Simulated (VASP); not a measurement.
# AgRhO₂ (strained delafossite (3R)): a PBE single-point calculation in VASP

INCAR

```
NELM = 120
SIGMA = 0.02
EDIFF = 1E-7
PREC = Accurate
LREAL = .FALSE.
LCHARG = .FALSE.
NBANDS = 27
ISMEAR = -1
LWAVE = .FALSE.
LASPH = .TRUE.
ENCUT = 520
IBRION = -1
NSW = 0
ISIF = 2
GGA = PE
```

KPOINTS

```
KPOINTS created by Atomic Simulation Environment
0
Gamma
10 10 10
0 0 0
```

KPOINTS_OPT

```
special points
11
Reciprocal
0.0000000000 0.0000000000 0.0000000000 1
0.5000000000 0.5000000000 0.5000000000 1
0.8197980328 0.1802019672 0.5000000000 1
0.5000000000 -0.1802019672 0.1802019672 1
0.5000000000 0.0000000000 0.0000000000 1
0.3401009836 -0.3401009836 0.0000000000 1
0.6598990164 0.0000000000 0.3401009836 1
0.5000000000 0.0000000000 0.5000000000 1
0.1000000000 0.4000000000 0.4000000000 1
-0.0104170000 0.3541670000 -0.3697920000 1
0.0989580000 0.4140620000 0.4140620000 1
```

POSCAR

```
Ag Rh O
 1.0000000000000000
     1.5372360577105995    0.8875236517105469    6.2910295903023510
    -1.5372360577105995    0.8875236517105469    6.2910295903023510
     0.0000000000000000   -1.7750473034710943    6.2910295902952971
 Ag  Rh  O
   1   1   2
Cartesian
  0.0000000000000000  0.0000000000000000 -0.0000000000000000
 -0.0000000000000000 -0.0000000000250001  9.4365443854499986
 -0.0000000000000000 -0.0000000000056295  2.1248914951873683
  0.0000000000000001 -0.0000000000443710 16.7481972757126272
```

VASP ran with the recommended PBE PAW datasets (38 valence electrons in the cell).

Command

```
mpirun -np 1 vasp_std
```

OSZICAR

```
N       E                     dE             d eps       ncg     rms          rms(c)
DAV:   1     0.348698633237E+03    0.34870E+03   -0.22025E+04  6376   0.145E+03
DAV:   2    -0.902729765101E+01   -0.35773E+03   -0.34482E+03  6887   0.403E+02
DAV:   3    -0.255440317505E+02   -0.16517E+02   -0.16358E+02  7148   0.914E+01
DAV:   4    -0.256811044665E+02   -0.13707E+00   -0.13700E+00  6902   0.873E+00
DAV:   5    -0.256823718891E+02   -0.12674E-02   -0.12674E-02  6858   0.857E-01    0.248E+01
DAV:   6    -0.228868233997E+02    0.27955E+01   -0.14288E+01  6976   0.367E+01    0.129E+01
DAV:   7    -0.222432183166E+02    0.64361E+00   -0.39647E+00  6767   0.240E+01    0.963E+00
DAV:   8    -0.221616174201E+02    0.81601E-01   -0.70406E-01  6588   0.785E+00    0.237E+00
DAV:   9    -0.221489726496E+02    0.12645E-01   -0.59993E-02  7206   0.297E+00    0.353E-01
DAV:  10    -0.221491525572E+02   -0.17991E-03   -0.76435E-03  6699   0.586E-01    0.253E-01
DAV:  11    -0.221491851784E+02   -0.32621E-04   -0.65937E-04  6929   0.237E-01    0.710E-02
DAV:  12    -0.221491633154E+02    0.21863E-04   -0.65172E-05  7006   0.104E-01    0.208E-02
DAV:  13    -0.221491632921E+02    0.23372E-07   -0.14155E-05  6724   0.288E-02    0.128E-02
DAV:  14    -0.221491624191E+02    0.87295E-06   -0.37304E-06  7001   0.152E-02    0.264E-03
DAV:  15    -0.221491624275E+02   -0.83628E-08   -0.20172E-07  6258   0.391E-03
   1 F= -.22149162E+02 E0= -.22149162E+02  d E =-.122816E-06
       N       E                     dE             ncg
DAV:   1     0.776842979885E+04   -0.12180E+05      618
DAV:   2     0.395125281631E+04   -0.38172E+04      648
DAV:   3     0.379114898111E+04   -0.16010E+03      673
DAV:   4     0.378966636432E+04   -0.14826E+01      659
DAV:   5     0.378964745658E+04   -0.18908E-01      670
DAV:   6     0.378964695190E+04   -0.50467E-03      715
DAV:   7     0.378964693823E+04   -0.13669E-04      691
DAV:   8     0.378964693774E+04   -0.49680E-06      653
DAV:   9     0.378964693772E+04   -0.13836E-07      395
```

From OUTCAR

```
k-points           NKPTS =    116   k-points in BZ     NKDIM =    116   number of bands    NBANDS=     27

   NELECT =      38.0000    total number of electrons

   dimension x,y,z NGX =    50 NGY =   50 NGZ =   50
   dimension x,y,z NGXF=   100 NGYF=  100 NGZF=  100

  energy-cutoff  :      520.00
  volume of cell :       51.50
      direct lattice vectors                 reciprocal lattice vectors
     1.537236058  0.887523652  6.291029590     0.325259089  0.187788423  0.052985498
    -1.537236058  0.887523652  6.291029590    -0.325259089  0.187788423  0.052985498
     0.000000000 -1.775047303  6.291029590     0.000000000 -0.375576845  0.052985498

 k-points in reciprocal lattice and weights: KPOINTS created by Atomic Simulation Env
   0.00000000  0.00000000  0.00000000       0.001
   0.10000000  0.00000000  0.00000000       0.006
   0.20000000  0.00000000  0.00000000       0.006
   0.30000000  0.00000000  0.00000000       0.006
   0.40000000 -0.00000000  0.00000000       0.006
   0.50000000 -0.00000000  0.00000000       0.003
   0.10000000  0.10000000  0.00000000       0.006
   0.20000000  0.10000000  0.00000000       0.012
   ...

 E-fermi :   6.7491

 k-point     1 :       0.0000    0.0000    0.0000
  band No.  band energies     occupation
      1     -39.9901      2.00000
      2     -39.9901      2.00000
      3     -39.9196      2.00000
      4     -13.3087      2.00000
      5     -11.9315      2.00000
      6      -1.3102      2.00000
      7      -0.0243      2.00000
      8      -0.0243      2.00000
      9       1.3696      2.00000
     10       2.5175      2.00000
     11       2.5175      2.00000
     12       2.6575      2.00000
     13       3.2569      2.00000
     14       3.2569      2.00000
     15       3.6693      2.00000
     16       3.6693      2.00000
     17       4.8962      2.00000
     18       4.8962      2.00000
     19       5.4615      2.00000
     20       7.8365      0.00000
     21       9.4320      0.00000
     22       9.4320      0.00000
     23      12.1930      0.00000
     24      14.0016      0.00000
     25      17.4688      0.00000
     26      22.4386      0.00000
     27      23.3331      0.00000

 k-point     2 :       0.1000    0.0000    0.0000
  band No.  band energies     occupation
      1     -40.0066      2.00000
      2     -39.9938      2.00000
      3     -39.9168      2.00000
      4     -13.2168      2.00000
      5     -11.9682      2.00000
      6      -1.1809      2.00000
      7      -0.1114      2.00000
      8       0.0660      2.00000
      9       1.5164      2.00000
     10       2.4581      2.00000
     11       2.6137      2.00000
     12       2.7957      2.00000
     13       3.1405      2.00000
     14       3.1565      2.00000
     15       3.1956      2.00000
     16       3.4334      2.00000
     17       5.1223      2.00000
     18       5.2428      2.00000
     19       5.5239      2.00000
     20       7.9702      0.00000
     21       9.1160      0.00000
     22       9.3633      0.00000
     23      12.6266      0.00000
     24      14.2681      0.00000
     25      17.9004      0.00000
     26      21.5422      0.00000
     27      22.3330      0.00000

 k-point     3 :       0.2000    0.0000    0.0000
  band No.  band energies     occupation
      1     -40.0497      2.00000
      2     -40.0037      2.00000
      3     -39.9095      2.00000
      4     -12.9722      2.00000
      5     -12.0618      2.00000
      6      -0.8361      2.00000
      7      -0.2269      2.00000
      8       0.2945      2.00000
      9       1.6296      2.00000
     10       2.0539      2.00000
     11       2.5684      2.00000
     12       2.6675      2.00000
     13       2.9161      2.00000
     14       2.9193      2.00000
     15       3.3722      2.00000
     16       3.3891      2.00000
     17       5.3329      2.00000
     18       5.7230      2.00000
     19       5.7410      2.00000
     20       8.1272      0.00000
     21       8.6755      0.00000
     22       9.2214      0.00000
     23      13.5509      0.00000
     24      14.9873      0.00000
     25      18.7896      0.00000
     26      19.1699      0.00000
     27      20.6830      0.00000

 k-point     4 :       0.3000    0.0000    0.0000
  band No.  band energies     occupation
      1     -40.1026      2.00000
      2     -40.0158      2.00000
      3     -39.9004      2.00000
      4     -12.6697      2.00000
      5     -12.1628      2.00000
      6      -0.4500      2.00000
      7      -0.2021      2.00000
      8       0.5400      2.00000
      9       0.9359      2.00000
     10       1.8383      2.00000
     11       2.2941      2.00000
     12       2.3397      2.00000
     13       3.2091      2.00000
     14       3.2622      2.00000
     15       3.4994      2.00000
     16       3.7503      2.00000
     17       5.4002      2.00000
     18       5.9767      2.00000
     19       6.0192      2.00000
     20       8.1243      0.00000
     21       8.6283      0.00000
     22       9.1461      0.00000
     23      14.6172      0.00000
     24      15.2836      0.00000
     25      16.8050      0.00000
     26      19.2100      0.00000
     27      20.4656      0.00000

 k-point     5 :       0.4000   -0.0000    0.0000
  band No.  band energies     occupation
      1     -40.1450      2.00000
      2     -40.0256      2.00000
      3     -39.8930      2.00000
      4     -12.4758      2.00000
      5     -12.1795      2.00000
      6      -0.5030      2.00000
      7       0.0531      2.00000
      8       0.6764      2.00000
      9       0.7507      2.00000
     10       1.6622      2.00000
     11       1.8066      2.00000
     12       2.1033      2.00000
     13       3.4257      2.00000
     14       3.5803      2.00000
     15       3.7020      2.00000
     16       4.4429      2.00000
     17       5.3772      2.00000
     18       5.9046      2.00000
     19       6.1623      2.00000
     20       8.3934      0.00000
     21       8.8167      0.00000
     22       9.1823      0.00000
     23      13.2310      0.00000
     24      15.7536      0.00000
     25      17.2671      0.00000
     26      18.1012      0.00000
     27      19.5464      0.00000

 k-point     6 :       0.5000   -0.0000    0.0000
  band No.  band energies     occupation
      1     -40.1611      2.00000
      2     -40.0293      2.00000
      3     -39.8902      2.00000
      4     -12.4490      2.00000
      5     -12.1349      2.00000
      6      -0.6484      2.00000
      7       0.1901      2.00000
      8       0.7066      2.00000
      9       1.0910      2.00000
     10       1.2448      2.00000
     11       1.6439      2.00000
     12       2.0571      2.00000
     13       3.4337      2.00000
     14       3.7089      2.00000
     15       3.8284      2.00000
     16       4.9675      2.00000
     17       5.2652      2.00000
     18       5.8030      2.00000
     19       6.1104      2.00000
     20       8.6098      0.00000
     21       9.1374      0.00000
     22       9.2185      0.00000
     23      12.0399      0.00000
     24      16.5707      0.00000
     25      17.3468      0.00000
     26      17.5734      0.00000
     27      19.1832      0.00000

 k-point     7 :       0.1000    0.1000    0.0000
  band No.  band energies     occupation
      1     -40.0066      2.00000
      2     -39.9938      2.00000
      3     -39.9168      2.00000
      4     -13.2145      2.00000
      5     -11.9715      2.00000
      6      -1.1673      2.00000
      7      -0.1022      2.00000
      8       0.0636      2.00000
      9       1.5161      2.00000
     10       2.4577      2.00000
     11       2.6137      2.00000
     12       2.7957      2.00000
     13       2.9264      2.00000
     14       3.1794      2.00000
     15       3.3421      2.00000
     16       3.4241      2.00000
     17       5.1395      2.00000
     18       5.2246      2.00000
     19       5.5761      2.00000
     20       7.9561      0.00000
     21       9.1290      0.00000
     22       9.3722      0.00000
     23      12.5534      0.00000
     24      14.3238      0.00000
     25      17.8922      0.00000
     26      21.4771      0.00000
     27      22.3554      0.00000

 ...

  Total        0.9779655      0.9779655      0.5959903      0.0000000      0.0000000      0.0000000
  in kB       30.4257047     30.4257047     18.5419878      0.0000000      0.0000000      0.0000000
  external PRESSURE =      26.4644657 kB  Pullay stress =       0.0000000 kB

 POSITION                                       TOTAL-FORCE (eV/Angst)
 -----------------------------------------------------------------------------------
      0.00000      0.00000      0.00000         0.000000     -0.000000      0.000000
      0.00000     -0.00000      9.43654        -0.000000     -0.000000      0.000000
      0.00000     -0.00000      2.12489         0.000000     -0.000000      0.007589
      0.00000     -0.00000     16.74820         0.000000      0.000000     -0.007589
 -----------------------------------------------------------------------------------
    total drift:                               -0.000000     -0.000000      0.000000

  FREE ENERGIE OF THE ION-ELECTRON SYSTEM (eV)
  ---------------------------------------------------
  free  energy   TOTEN  =       -22.1491624275 eV

  energy  without entropy=      -22.1491623047  energy(sigma->0) =      -22.14916237
```

The gap between bands v and c is 0.43 eV and the least direct gap is 0.64 eV. The pressure is 2.6 GPa.

Band v is the last that the valence electrons fill when counted band by band, and c is the next.

The run took about 8.2 min on one core of a shared host (Intel Xeon Platinum 8488C) and held 0.46 GiB at most.
